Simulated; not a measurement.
Bi4SeSO4 on the sites of the oxychalcogenide structure (relaxed group C2/m) at its r2SCAN+rVV10 geometry, run in a PAW code at 2 levels of theory. These are computed values for a spin-unpolarised cell that may be hypothetical; none is a measurement.

The HSE06 input:
```yaml
crystal:
  lattice:
    - [6.324714211, -1.9260796491, 0.0068988692]
    - [6.324714211, 1.9260796491, 0.0068988692]
    - [-2.3111553051, 0.0, 7.3478209221]
  atoms:
    - { symbol: Bi, position: [0.3563854045, 0.3563854045, 0.1739417128] }
    - { symbol: Bi, position: [0.6465308853, 0.6465308853, 0.3223180419] }
    - { symbol: S, position: [0.0, 0.0, 0.0] }
    - { symbol: O, position: [0.7512326555, 0.7512326555, 0.1245527452] }
    - { symbol: O, position: [0.2512077801, 0.2512077801, 0.3748347669] }
    - { symbol: Bi, position: [0.3534691147, 0.3534691147, 0.6776819581] }
    - { symbol: Bi, position: [0.6436145955, 0.6436145955, 0.8260582872] }
    - { symbol: Se, position: [0.0, 0.0, 0.5] }
    - { symbol: O, position: [0.7487922199, 0.7487922199, 0.6251652331] }
    - { symbol: O, position: [0.2487673445, 0.2487673445, 0.8754472548] }
kpoints:
  mp_grid: { grid: [4, 4, 2] }
  band_path:
    path:
      - [0.0, 0.0, 0.0]
      - [-0.2754612628, 0.2754612628, 0.0]
      - [-0.7245387372, -0.2754612628, 0.0]
      - [-0.5, -0.5, 0.0]
      - [-0.5, -0.5, 0.5]
      - [-0.737040836, -0.262959164, 0.5]
      - [-0.262959164, 0.262959164, 0.5]
      - [0.0, 0.0, 0.5]
      - [-0.5, 0.0, 0.5]
    npoints: 1
hamiltonian:
  xc: hse06
scf:
  occupations: { method: fixed }
  n_extra_bands: 6
output:
  forces: true
  stress: true
  eigenvalues: true
  write_density: true
  write_potential: true
  elf: true
  volumetric_format: npy
```

Main results, then, where recorded, the levels near the gap in eV from the Fermi energy (columns number the bands from 0), one row a point of the path (Γ, C, C₂, Y₂, M₂, D, D₂, A, L₂):
```
Crystal: 10 atoms, lattice volume = 179.082 Å³
Symmetry: 4 space group operations
Space group: C2/m (ITA 12)
```
```
Basis set: ecut = 420 eV, 3495 PW (Γ)
Bands: 59, of which v1, the nominal top of the filled ones, is band 53 counted from 1 (52 counted from 0)
k-points: 14 of 32
Exchange kernel: α = 0.2500, screened, ω = 0.2079 Å⁻¹, Wigner–Seitz truncation, v(0) = 1036.1973 eV·Å³, q-mesh 4×4×2
hybrid outer 1: dexx = +5.020e-2 eV, tail = 1.92e-4 eV
hybrid outer 2: dexx = +4.461e-6 eV, tail = 5.12e-8 eV, Δε = 3.96e-3 eV, ΔF = 1.07e-2 eV/Å
hybrid outer 3: dexx = +1.347e-9 eV, tail = 9.74e-10 eV, Δε = 5.96e-5 eV, ΔF = 1.65e-4 eV/Å
Free energy (F): -58241.760236 eV
Fermi energy:    10.272957 eV
--- Forces (eV/Å), atoms counted from 1 ---
  atom   1  Bi    -0.13510      0.00000    -0.05457
  atom   2  Bi      0.14033      0.00000      0.05285
  atom   3  S       0.00000      0.00000      0.00000
  atom   4  O     -0.00304      0.00000    -0.00774
  atom   5  O     -0.00954      0.00000      0.00607
  atom   6  Bi    -0.14033      0.00000    -0.05285
  atom   7  Bi      0.13510      0.00000      0.05457
  atom   8  Se      0.00000      0.00000      0.00000
  atom   9  O       0.00954      0.00000    -0.00607
  atom  10  O       0.00304      0.00000      0.00774
--- Stress (GPa, compression-positive) ---
       -0.025611       0.000000       0.085958
        0.000000      -0.372309       0.000000
        0.085958       0.000000      -0.320482
  P = ⅓ Tr σ = -0.2395 GPa (-2.395 kbar)
```
```tsv
band_49	band_50	band_51	band_52	band_53	band_54	band_55
-1.032	-0.953	-0.099	-0.034	1.363	3.539	4.640
-1.267	-1.011	-0.105	-0.052	2.948	2.948	3.602
-1.267	-1.011	-0.105	-0.052	2.948	2.948	3.602
-0.649	-0.364	-0.096	0.000	2.097	3.521	4.110
-0.569	-0.550	-0.429	-0.237	3.531	3.567	4.275
-1.617	-1.552	-1.157	-1.085	3.646	3.661	3.866
-1.617	-1.552	-1.157	-1.085	3.646	3.661	3.866
-0.774	-0.727	-0.616	-0.455	3.421	3.450	4.132
-1.608	-1.556	-1.167	-1.024	3.564	3.684	3.688
```

With HSE06 the valence top lies at Y₂ and the conduction bottom at Γ, 1.36 eV higher; the smallest vertical gap, at Γ, is 1.40 eV.

PBE0. Against the first input these blocks differ (the band path and keys that only write files left aside):
```yaml
hamiltonian:
  xc: pbe0
```

```
Basis set: ecut = 420 eV, 3495 PW (Γ)
Bands: 59, of which v1, the nominal top of the filled ones, is band 53 counted from 1 (52 counted from 0)
k-points: 14 of 32
Exchange kernel: α = 0.2500, full range, Wigner–Seitz truncation, v(0) = 10751.3266 eV·Å³, q-mesh 4×4×2
hybrid outer 1: dexx = +7.227e-2 eV, tail = 2.48e-4 eV
hybrid outer 2: dexx = +8.383e-6 eV, tail = 8.54e-8 eV, Δε = 2.84e-3 eV, ΔF = 1.11e-2 eV/Å
hybrid outer 3: dexx = +2.615e-9 eV, tail = 1.97e-9 eV, Δε = 1.00e-4 eV, ΔF = 1.14e-4 eV/Å
Free energy (F): -58229.869303 eV
Fermi energy:    9.932395 eV
--- Forces (eV/Å), atoms counted from 1 ---
  atom   1  Bi    -0.14756      0.00000    -0.06028
  atom   2  Bi      0.15362      0.00000      0.05537
  atom   3  S       0.00000      0.00000      0.00000
  atom   4  O     -0.00338      0.00000    -0.00813
  atom   5  O     -0.01007      0.00000      0.00616
  atom   6  Bi    -0.15362      0.00000    -0.05537
  atom   7  Bi      0.14756      0.00000      0.06028
  atom   8  Se      0.00000      0.00000      0.00000
  atom   9  O       0.01007      0.00000    -0.00616
  atom  10  O       0.00338      0.00000      0.00813
--- Stress (GPa, compression-positive) ---
       -0.055261       0.000000       0.082608
        0.000000      -0.397210       0.000000
        0.082608       0.000000      -0.346726
  P = ⅓ Tr σ = -0.2664 GPa (-2.664 kbar)
```
```tsv
band_49	band_50	band_51	band_52	band_53	band_54	band_55
-1.054	-0.965	-0.089	-0.036	2.016	4.212	5.329
-1.296	-1.023	-0.097	-0.054	3.626	3.627	4.277
-1.296	-1.023	-0.097	-0.054	3.626	3.627	4.277
-0.662	-0.345	-0.086	0.000	2.759	4.193	4.795
-0.575	-0.564	-0.426	-0.240	4.217	4.252	4.967
-1.647	-1.577	-1.174	-1.100	4.335	4.347	4.557
-1.647	-1.577	-1.174	-1.100	4.335	4.347	4.557
-0.784	-0.745	-0.617	-0.463	4.108	4.138	4.814
-1.638	-1.578	-1.185	-1.035	4.247	4.368	4.376
```

PBE0 gives an indirect gap of 2.02 eV, from Y₂ to Γ; the least direct gap is 2.05 eV at Γ. The mean stress, -0.3 GPa, is small, and the program warns that its thresholds are loose for a hybrid's stress.

Totals of different functionals can't be compared.

Spin-orbit coupling is left out; in compounds of Pb, Bi, Tl or Hg it can lower a gap by up to about 1 eV, split its edges or invert the bands.

The meshes of the hybrids are coarse, so their gaps aren't converged to the digits shown.

Cost: 5 timed runs behind this (inputs of 10 atoms) needed 27 s to 2.8 min of wall time each (median 51 s), on 2 threads of AMD EPYC 7R13 (Zen 3), plus one NVIDIA H100 GPU for 2 of the runs. Of these: PBE band structure, 27 s on 2 threads; PBE0 single point, 45 s on one NVIDIA H100 GPU, with 2 threads; HSE06 single point, 51 s on one NVIDIA H100 GPU, with 2 threads; r2SCAN+rVV10 relaxation, 2.8 min on 2 threads. Launch command of the longest: `dft run input.yaml --threads 2 --pin off --max-ram 18432MiB --backend cpu --events-out ev --progress --plain --runs-dir out`. Each time covers all that its run computed. The hosts were shared, and the program was a development build.
